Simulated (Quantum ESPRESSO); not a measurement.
# Grüneisen parameters and expansion of PbS (Fm-3m), part 2 of 8

Wanted: mode Grüneisen parameters of PbS and a free-energy fit over volumes.

Quantum ESPRESSO 7.5; DFT PBE, scalar-relativistic, plane waves, GBRV ultrasoft pseudopotentials.

So far. Step 2 (Probe on a coarse mesh): The start is under 2.1 GPa at this level and looks like an insulator or semiconductor on this mesh.

The database entry behind the starting cell differs from later determinations by our own check (about 0.1 % short), so it need not match the best structure at ambient conditions.

### 3. Finding the static equilibrium

The vibrations must be taken about the equilibrium of this functional, not about the starting cell, so the structure is relaxed.

Contents of relax.in:

```
 &control
    calculation='vc-relax',
    prefix='x',
    outdir='./tmp',
    pseudo_dir='./pseudo',
    tprnfor=.true.,
    tstress=.true.,
    forc_conv_thr=2.0d-05,
    etot_conv_thr=1.0d-07,
    nstep=40,
 /
 &system
    ibrav=0,
    nat=2,
    ntyp=2,
    ecutwfc=40.0,
    ecutrho=240.0,
    occupations='fixed',
    nbnd=12,
 /
 &electrons
    conv_thr=1.0d-11,
    mixing_beta=0.7,
    electron_maxstep=100,
 /
 &ions
 /
 &cell
    press_conv_thr=0.1,
 /
ATOMIC_SPECIES
 Pb    207.2000  Pb.upf
 S      32.0600  S.upf
CELL_PARAMETERS angstrom
     0.000000000    2.965750000    2.965750000
     2.965750000    0.000000000    2.965750000
     2.965750000    2.965750000    0.000000000
ATOMIC_POSITIONS crystal
 Pb     0.000000000   0.000000000   0.000000000
 S      0.500000000   0.500000000   0.500000000
K_POINTS automatic
 10 10 10 0 0 0
```

Launch:

```
> OMP_NUM_THREADS=1 mpirun -n 4 pw.x -nk 4 -in relax.in > relax.out
```

The log of the run:

```text
[banner, memory and clock lines left out]
Program PWSCF v.7.5

     Message from routine setup:
     using ibrav=0 with symmetry is DISCOURAGED, use correct ibrav instead

     G-vector sticks info

     bravais-lattice index     =            0
     lattice parameter (alat)  =       7.9259  a.u.
     unit-cell volume          =     352.0710 (a.u.)^3
     number of atoms/cell      =            2
     number of atomic types    =            2
     number of electrons       =        20.00
     number of Kohn-Sham states=           12
     kinetic-energy cutoff     =      40.0000  Ry
     charge density cutoff     =     240.0000  Ry
     scf convergence threshold =      1.0E-11
     mixing beta               =       0.7000
     number of iterations used =            8  plain     mixing
     energy convergence thresh.=      1.0E-07
     force convergence thresh. =      2.0E-05
     press convergence thresh. =      1.0E-01
     Exchange-correlation=  SLA  PW   PBX  PBC
                           (   1   4   3   4   0   0   0)
     nstep                     =           40

     celldm(1)=   7.925897  celldm(2)=   0.000000  celldm(3)=   0.000000
     celldm(4)=   0.000000  celldm(5)=   0.000000  celldm(6)=   0.000000

     crystal axes: (cart. coord. in units of alat)
               a(1) = (   0.000000   0.707107   0.707107 )
               a(2) = (   0.707107   0.000000   0.707107 )
               a(3) = (   0.707107   0.707107   0.000000 )

     reciprocal axes: (cart. coord. in units 2 pi/alat)
               b(1) = ( -0.707107  0.707107  0.707107 )
               b(2) = (  0.707107 -0.707107  0.707107 )
               b(3) = (  0.707107  0.707107 -0.707107 )

     PseudoPot. # 1 for Pb read from file:
     ./pseudo/Pb.upf
     Pseudo is Ultrasoft + core correction, Zval = 14.0
     Using radial grid of  899 points,  6 beta functions with:
                l(1) =   0
                l(2) =   0
                l(3) =   1
                l(4) =   1
                l(5) =   2
                l(6) =   2
     Q(r) pseudized with  6 coefficients,  rinner =    1.000   1.000   1.000
                                                       1.000   1.000

     PseudoPot. # 2 for S  read from file:
     ./pseudo/S.upf
     Pseudo is Ultrasoft + core correction, Zval =  6.0
     Using radial grid of  907 points,  6 beta functions with:
                l(1) =   0
                l(2) =   0
                l(3) =   1
                l(4) =   1
                l(5) =   2
                l(6) =   2
     Q(r) pseudized with  8 coefficients,  rinner =    1.300   1.300   1.300
                                                       1.300   1.300

     atomic species   valence    mass     pseudopotential
     Pb               14.00   207.20000     Pb( 1.00)
     S                 6.00    32.06000     S ( 1.00)

     48 Sym. Ops., with inversion, found

   Cartesian axes

     site n.     atom                  positions (alat units)
         1        Pb     tau(   1) = (   0.0000000   0.0000000   0.0000000  )
         2        S      tau(   2) = (   0.7071068   0.7071068   0.7071068  )

     number of k points=    47
                       cart. coord. in units 2pi/alat
        k(    1) = (   0.0000000   0.0000000   0.0000000), wk =   0.0020000
        k(    2) = (   0.0707107   0.0707107  -0.0707107), wk =   0.0160000
        k(    3) = (   0.1414214   0.1414214  -0.1414214), wk =   0.0160000
        k(    4) = (   0.2121320   0.2121320  -0.2121320), wk =   0.0160000
        k(    5) = (   0.2828427   0.2828427  -0.2828427), wk =   0.0160000
        k(    6) = (  -0.3535534  -0.3535534   0.3535534), wk =   0.0080000
        k(    7) = (   0.1414214  -0.0000000   0.0000000), wk =   0.0120000
        k(    8) = (   0.2121320   0.0707107  -0.0707107), wk =   0.0480000
        k(    9) = (   0.2828427   0.1414214  -0.1414214), wk =   0.0480000
        k(   10) = (   0.3535534   0.2121320  -0.2121320), wk =   0.0480000
        k(   11) = (  -0.2828427  -0.4242641   0.4242641), wk =   0.0480000
        k(   12) = (  -0.2121320  -0.3535534   0.3535534), wk =   0.0480000
        k(   13) = (  -0.1414214  -0.2828427   0.2828427), wk =   0.0480000
        k(   14) = (  -0.0707107  -0.2121320   0.2121320), wk =   0.0480000
        k(   15) = (   0.0000000  -0.1414214   0.1414214), wk =   0.0240000
        k(   16) = (   0.2828427  -0.0000000   0.0000000), wk =   0.0120000
[...]
Dense  grid:    22219 G-vectors     FFT dimensions: (  40,  40,  40)

     Smooth grid:    12039 G-vectors     FFT dimensions: (  32,  32,  32)

     Check: negative core charge=   -0.000005

     Initial potential from superposition of free atoms

     starting charge      19.9976, renormalised to      20.0000

     negative rho (up, down):  1.655E-02 0.000E+00
     Starting wfcs are   13 randomized atomic wfcs

     per-process dynamical memory:    38.2 Mb

     Self-consistent Calculation

     iteration #  1     ecut=    40.00 Ry     beta= 0.70
     Davidson diagonalization with overlap
     ethr =  1.00E-02,  avg # of iterations =  2.4

     Threshold (ethr) on eigenvalues was too large:
     Diagonalizing with lowered threshold

     Davidson diagonalization with overlap
     ethr =  6.64E-04,  avg # of iterations =  1.3

     negative rho (up, down):  1.538E-02 0.000E+00

     total energy              =    -188.27954161 Ry
     estimated scf accuracy    <       0.12895574 Ry

     iteration #  2     ecut=    40.00 Ry     beta= 0.70
     Davidson diagonalization with overlap
     ethr =  6.45E-04,  avg # of iterations =  2.8

     negative rho (up, down):  1.593E-02 0.000E+00

     total energy              =    -188.31345677 Ry
     estimated scf accuracy    <       0.10547816 Ry

     iteration #  3     ecut=    40.00 Ry     beta= 0.70
     Davidson diagonalization with overlap
     ethr =  5.27E-04,  avg # of iterations =  2.1

     negative rho (up, down):  1.583E-02 0.000E+00

     total energy              =    -188.33451884 Ry
     estimated scf accuracy    <       0.00049129 Ry

     iteration #  4     ecut=    40.00 Ry     beta= 0.70
     Davidson diagonalization with overlap
     ethr =  2.46E-06,  avg # of iterations =  6.1

     negative rho (up, down):  1.585E-02 0.000E+00

     total energy              =    -188.33480853 Ry
     estimated scf accuracy    <       0.00021763 Ry

     iteration #  5     ecut=    40.00 Ry     beta= 0.70
     Davidson diagonalization with overlap
     ethr =  1.09E-06,  avg # of iterations =  2.1

     negative rho (up, down):  1.588E-02 0.000E+00

     total energy              =    -188.33482395 Ry
[...]
k(   43) = (  -0.0000000  -0.4190998   0.5587997), wk =   0.0480000
        k(   44) = (  -0.6984996   0.1396999   0.0000000), wk =   0.0240000
        k(   45) = (  -0.1396999  -0.4190998   0.6984996), wk =   0.0480000
        k(   46) = (  -0.0698500  -0.3492498   0.6286497), wk =   0.0480000
        k(   47) = (  -0.6984996   0.2793999   0.0000000), wk =   0.0240000

     Dense  grid:    22995 G-vectors     FFT dimensions: (  40,  40,  40)

     Smooth grid:    12387 G-vectors     FFT dimensions: (  36,  36,  36)

     Check: negative core charge=   -0.000005

     Initial potential from superposition of free atoms

     starting charge      19.9976, renormalised to      20.0000

[...]
Starting wfcs are   13 randomized atomic wfcs

     per-process dynamical memory:    44.1 Mb

     Self-consistent Calculation

[...]
c_bands:  1 eigenvalues not converged
[...]
total energy              =    -188.33577975 Ry
[...]
iteration #  8     ecut=    40.00 Ry     beta= 0.70
     Davidson diagonalization with overlap
     ethr =  7.52E-09,  avg # of iterations =  5.7

[...]
total energy              =    -188.33578079 Ry
     estimated scf accuracy    <       0.00000024 Ry

     iteration #  9     ecut=    40.00 Ry     beta= 0.70
     Davidson diagonalization with overlap
     ethr =  1.20E-09,  avg # of iterations =  5.0

[...]
total energy              =    -188.33578091 Ry
     estimated scf accuracy    <       0.00000001 Ry

     iteration # 10     ecut=    40.00 Ry     beta= 0.70
     Davidson diagonalization with overlap
     ethr =  6.99E-11,  avg # of iterations =  7.7

     negative rho (up, down):  1.598E-02 0.000E+00

     total energy              =    -188.33578092 Ry
     estimated scf accuracy    <       0.00000003 Ry

     iteration # 11     ecut=    40.00 Ry     beta= 0.70
     Davidson diagonalization with overlap
     ethr =  6.99E-11,  avg # of iterations =  2.3

     negative rho (up, down):  1.598E-02 0.000E+00

     total energy              =    -188.33578092 Ry
     estimated scf accuracy    <          2.2E-11 Ry

     iteration # 12     ecut=    40.00 Ry     beta= 0.70
     Davidson diagonalization with overlap
     c_bands:  1 eigenvalues not converged
     c_bands:  4 eigenvalues not converged
     c_bands:  1 eigenvalues not converged
     c_bands:  1 eigenvalues not converged
     c_bands:  2 eigenvalues not converged
     c_bands:  1 eigenvalues not converged
     c_bands:  3 eigenvalues not converged
     c_bands:  5 eigenvalues not converged
     c_bands:  2 eigenvalues not converged
     c_bands:  1 eigenvalues not converged
     ethr =  1.11E-13,  avg # of iterations = 18.6

     negative rho (up, down):  1.598E-02 0.000E+00

     total energy              =    -188.33578092 Ry
     estimated scf accuracy    <          9.0E-11 Ry

     iteration # 13     ecut=    40.00 Ry     beta= 0.70
     Davidson diagonalization with overlap
     ethr =  1.11E-13,  avg # of iterations =  6.5

     negative rho (up, down):  1.598E-02 0.000E+00

     total energy              =    -188.33578092 Ry
     estimated scf accuracy    <          3.6E-11 Ry

     iteration # 14     ecut=    40.00 Ry     beta= 0.70
     Davidson diagonalization with overlap
     ethr =  1.11E-13,  avg # of iterations =  2.0

     negative rho (up, down):  1.598E-02 0.000E+00

     total energy              =    -188.33578092 Ry
     estimated scf accuracy    <          1.4E-12 Ry

     iteration # 15     ecut=    40.00 Ry     beta= 0.70
     Davidson diagonalization with overlap
     ethr =  1.00E-13,  avg # of iterations =  1.0

     negative rho (up, down):  1.598E-02 0.000E+00

     End of self-consistent calculation

          k = 0.0000 0.0000 0.0000 (  1471 PWs)   bands (ev):

[...]
k = 0.0000-0.1397 0.1397 (  1546 PWs)   bands (ev):

[...]
k = 0.2794 0.0000-0.0000 (  1555 PWs)   bands (ev):

[...]
k = 0.3492 0.0698-0.0698 (  1555 PWs)   bands (ev):

[...]
k = 0.4191 0.1397-0.1397 (  1573 PWs)   bands (ev):

[...]
k = 0.0000-0.2794 0.2794 (  1554 PWs)   bands (ev):

[...]
k = 0.4191 0.0000-0.0000 (  1572 PWs)   bands (ev):

[...]
k = 0.4889 0.0698-0.0698 (  1565 PWs)   bands (ev):

[...]
k = 0.0000-0.4191 0.4191 (  1564 PWs)   bands (ev):

[...]
k = 0.5588 0.0000-0.0000 (  1584 PWs)   bands (ev):

[...]
k = 0.0000-0.5588 0.5588 (  1558 PWs)   bands (ev):

[...]
k = 0.2794 0.1397 0.0000 (  1549 PWs)   bands (ev):

[...]
k = 0.3492 0.2095-0.0698 (  1559 PWs)   bands (ev):

[...]
k = 0.4191 0.1397-0.0000 (  1561 PWs)   bands (ev):

[...]
k =-0.2095-0.4889 0.6286 (  1562 PWs)   bands (ev):

[...]
k =-0.1397-0.4191 0.5588 (  1557 PWs)   bands (ev):

[...]
k =-0.0698-0.3492 0.4889 (  1562 PWs)   bands (ev):

[...]
k = 0.0000-0.2794 0.4191 (  1568 PWs)   bands (ev):

    -8.7502  -8.7129  -8.7116  -8.6865  -8.6862  -4.0884   0.0654   4.6199
     5.7614   7.1221   9.8104  11.0939

          k =-0.1397-0.5588 0.6985 (  1567 PWs)   bands (ev):

    -8.7993  -8.7324  -8.6889  -8.6748  -8.6720  -3.8507   0.4966   4.0236
     4.7597   5.6212  12.0551  12.2336

          k =-0.0698-0.4889 0.6286 (  1566 PWs)   bands (ev):

    -8.7974  -8.7245  -8.6930  -8.6819  -8.6692  -3.7087   0.3212   3.6769
     4.6316   6.1370  11.3259  12.3443

          k =-0.0000-0.4191 0.5588 (  1564 PWs)   bands (ev):

    -8.7830  -8.7126  -8.6987  -8.6933  -8.6724  -3.7088   0.0905   3.7922
     4.8184   6.6816  10.5025  12.1381

          k =-0.6985 0.1397 0.0000 (  1572 PWs)   bands (ev):

    -8.8153  -8.7341  -8.6836  -8.6741  -8.6666  -3.6779   0.6366   3.3029
     4.6488   5.5028  12.1788  12.4601

          k =-0.1397-0.4191 0.6985 (  1562 PWs)   bands (ev):

    -8.7804  -8.7151  -8.7038  -8.6879  -8.6722  -3.7759   0.1357   4.2923
     4.3426   6.8722  10.3668  12.4185

          k =-0.0698-0.3492 0.6286 (  1574 PWs)   bands (ev):

    -8.7835  -8.7078  -8.7029  -8.6976  -8.6693  -3.6930   0.1265   4.0712
     4.1671   7.1013  10.1464  12.5276

          k =-0.6985 0.2794 0.0000 (  1572 PWs)   bands (ev):

    -8.7941  -8.7161  -8.6957  -8.6932  -8.6666  -3.6549   0.2891   3.6667
     4.1734   6.7945  10.6478  12.4917

     highest occupied, lowest unoccupied level (ev):     8.0162    8.5117

!    total energy              =    -188.33578092 Ry
     estimated scf accuracy    <          5.0E-14 Ry

     The total energy is the sum of the following terms:
     one-electron contribution =     -38.84935990 Ry
     hartree contribution      =      32.19330566 Ry
     xc contribution           =     -71.80400681 Ry
     ewald contribution        =    -109.87571987 Ry

     convergence has been achieved in  15 iterations

     negative rho (up, down):  1.598E-02 0.000E+00

     Forces acting on atoms (cartesian axes, Ry/au):

     atom    1 type  1   force =     0.00000000   -0.00000000    0.00000000
     atom    2 type  2   force =    -0.00000000    0.00000000    0.00000000

     Total force =     0.000000     Total SCF correction =     0.000000

     Computing stress (Cartesian axis) and pressure

     negative rho (up, down):  1.598E-02 0.000E+00
          total   stress  (Ry/bohr**3)                   (kbar)     P=       -0.09
  -0.00000058  -0.00000000  -0.00000000           -0.09       -0.00       -0.00
  -0.00000000  -0.00000058  -0.00000000           -0.00       -0.09       -0.00
  -0.00000000  -0.00000000  -0.00000058           -0.00       -0.00       -0.09

     XML data file, charge density, pseudopotentials, collected wavefunctions
```

It took 38 s on 4 MPI ranks of Arm Neoverse V1, shared host; 2.5 min of CPU time.

Relaxation path:

```tsv
step	energy less that of the first step (eV)	largest force (eV/Å)	volume (Å³)
1	0.0000	0.0000	52.17
2	-0.0062	0.0000	52.73
3	-0.0105	0.0000	53.35
4	-0.0124	0.0000	54.09
5	-0.0124	0.0000	54.12
6	-0.0124	0.0000	54.12
7	-0.0125	0.0000	54.12
```

```tsv
conventional cell, symmetrised	before	after	change
a (Å)	5.931	6.005	+1.2 %
b (Å)	5.931	6.005	+1.2 %
c (Å)	5.931	6.005	+1.2 %
volume (Å³/atom)	26.09	27.06	+3.7 %
```

The relaxed structure:

```xyz
2
Lattice="0.0000 3.0023 3.0023 3.0023 0.0000 3.0023 3.0023 3.0023 0.0000" Properties=species:S:1:pos:R:3 pbc="T T T"
Pb    0.0000    0.0000    0.0000
S     3.0023    3.0023    3.0023
```

Numbers from this step:

- volume per atom: 27.06 Å³
- pressure: -0.009 GPa
- gap on the k-mesh: 0.4955 eV

After the last step pw.x solved the final cell once more on a basis chosen for it, which moves the energy without moving the atoms.

[end of part 2 of 8]

[Logs are printed without paths, hosts, clocks, repeated set-up lines and the standing remarks that a program may print on its own settings, such as how far it seeks lower states.]

[Hosts, paths, dates, database ids (printed as entryN), source tags and the programs' standing remarks are cut or masked in the printed files.]

[A step with changed settings may run another functional than the one named; its input shows which.]

[Of the runs on displaced cells, only some may be shown.]
